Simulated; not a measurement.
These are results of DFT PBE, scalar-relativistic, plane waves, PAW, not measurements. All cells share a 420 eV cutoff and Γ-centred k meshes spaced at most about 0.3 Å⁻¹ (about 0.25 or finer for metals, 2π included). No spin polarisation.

Temperature and zero-point effects are left out.

Problem. Order these relaxed structures of HfZrSe₃ by energy, lowest first, with the energy over the lowest of them.
A.

Space group P3m1 (No. 156). a = 3.842 Å, b = 3.842 Å, c = 10.021 Å, α = 90.00°, β = 90.00°, γ = 120.00°
```tsv
atom	site	symmetry	x	y	z
Zr	1b	3m.	0.3333	0.6667	0.4825
Hf	1a	3m.	0.0000	0.0000	0.1696
Se	1b	3m.	0.3333	0.6667	0.0172
Se	1c	3m.	0.6667	0.3333	0.3235
Se	1a	3m.	0.0000	0.0000	0.6372
```

B.

Space group R-3:H (No. 148). a = 6.643 Å, b = 6.643 Å, c = 18.872 Å, α = 90.00°, β = 90.00°, γ = 120.00°
```tsv
atom	site	symmetry	x	y	z
Zr	6c	3.	0.3333	0.6667	0.0005
Hf	6c	3.	0.0000	0.0000	0.1682
Se	18f	1	0.6705	0.0023	0.0845
```

C.

Space group P3m1 (No. 156). a = 3.758 Å, b = 3.758 Å, c = 10.132 Å, α = 90.00°, β = 90.00°, γ = 120.00°
```
atom  site  symmetry       x       y       z
  Zr    1b       3m. 0.3333  0.6667  0.4813
  Hf    1a       3m. 0.0000  0.0000  0.1559
  Se    1b       3m. 0.3333  0.6667  0.0006
  Se    1c       3m. 0.6667  0.3333  0.3146
  Se    1c       3m. 0.6667  0.3333  0.6427
```

D.

Space group R-3:H (No. 148). a = 6.484 Å, b = 6.484 Å, c = 19.436 Å, α = 90.00°, β = 90.00°, γ = 120.00°
| atom | site | symmetry | x | y | z |
| --- | --- | --- | --- | --- | --- |
| Zr | 3a | -3. | 0.0000 | 0.0000 | 0.0000 |
| Zr | 3b | -3. | 0.3333 | 0.6667 | 0.1667 |
| Hf | 6c | 3. | 0.3333 | 0.6667 | 0.0025 |
| Se | 18f | 1 | 0.9949 | 0.3252 | 0.2482 |

Solution. D (0 meV/atom), B (74 meV/atom), A (97 meV/atom), C (108 meV/atom). Counting Se atoms around Hf and Zr (those within 1.25 times the shortest such distance or 1.15 times the sum of covalent radii): D has Hf 6, Zr 6; B has Hf 6, Zr 6; A has Hf 6, Zr 6; C has Hf 6, Zr 6. All come from invented guesses.

For metals, differences of a few meV/atom aren't resolved. Weakly bound directions are ill-defined at this level, which has no dispersion term (P3m1 at 25.6 Å³/atom, P3m1 at 24.8 Å³/atom), and this can change margins and order among such cells. These runs have no spin–orbit coupling, which can matter for Hf. Cells relaxed within their symmetry can be saddle points. Some structure types and database cells were kept out of the candidates from the start, so a known form may be missing.
